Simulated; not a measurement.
A relaxed cell of Ta2Al3N5 is given with its symmetry left out. The cell was found from a structure generator's guess, not taken from experiment.

The calculation used DFT PBE, scalar-relativistic, plane waves, PAW. Cutoff 420 eV, Γ-centred mesh, Gaussian smearing, no spin polarisation.

```
CELL_PARAMETERS angstrom
2.89948 0.00000 0.00000
-1.44974 2.51102 0.00000
0.00000 0.00000 13.56878
ATOMIC_POSITIONS crystal
Ta 0.33333 0.66667 0.39278
Ta 0.33333 0.66667 0.60722
Al 0.33333 0.66667 0.00000
Al 0.33333 0.66667 0.19063
Al 0.33333 0.66667 0.80937
N 0.00000 0.00000 0.90395
N 0.00000 0.00000 0.09605
N 0.00000 0.00000 0.28612
N 0.00000 0.00000 0.50000
N 0.00000 0.00000 0.71388
```

The zero of energy is the elements' standard structures at the same level (N₂ as a molecule); no fitted shifts are applied.

(1) Find its symmetry and describe it.

(2) What is its formation energy per atom?

(3) Is it a metal?

## Answers

(1) P-6m2 (No. 187), with Ta and Al ordered on tungsten carbide sites. Conventional cell: a = 2.899 Å, c = 13.569 Å. Ta has 6 N at 2.21–2.22 Å, 1 Al at 2.74 Å and 7 Ta at 2.90–2.91 Å; Al on a site of symmetry -6m2 has 6 N at 2.12 Å; around Al on a site of symmetry 3m lie 6 N at 2.11–2.12 Å, 1 Al at 2.59 Å and 1 Ta at 2.74 Å; around N on a site of symmetry 3m lie 6 Al at 2.11–2.12 Å; 2 more sites not described.

(2) −0.78 eV/atom. A negative formation energy is needed for stability but isn't enough: competing phases decide.

(3) Yes, bands cross the Fermi level on the 12×12×4 mesh, though with few states there, as in a semimetal.

The last run used a 12×12×4 mesh (in the run's order of axes) for its 10-atom cell and Gaussian smearing of 0.10 eV. Spin–orbit coupling, which can matter for Ta, is left out. A structure relaxed within its symmetry needn't be a true minimum.

Wall time of the runs with 10 atoms in the input, where recorded: PBE single point (3 runs), 3.7 to 25 s each; PBE cell relaxation (3 runs), 25 s to 3 min each. They ran on one thread of Arm Neoverse V1. Launch command: `dft run input.yaml --threads 1 --pin off --max-ram 2560MiB --backend cpu --events-out ev --progress --plain --runs-dir out`. This isn't a like-for-like benchmark. The hosts were shared, and the program was a development build.
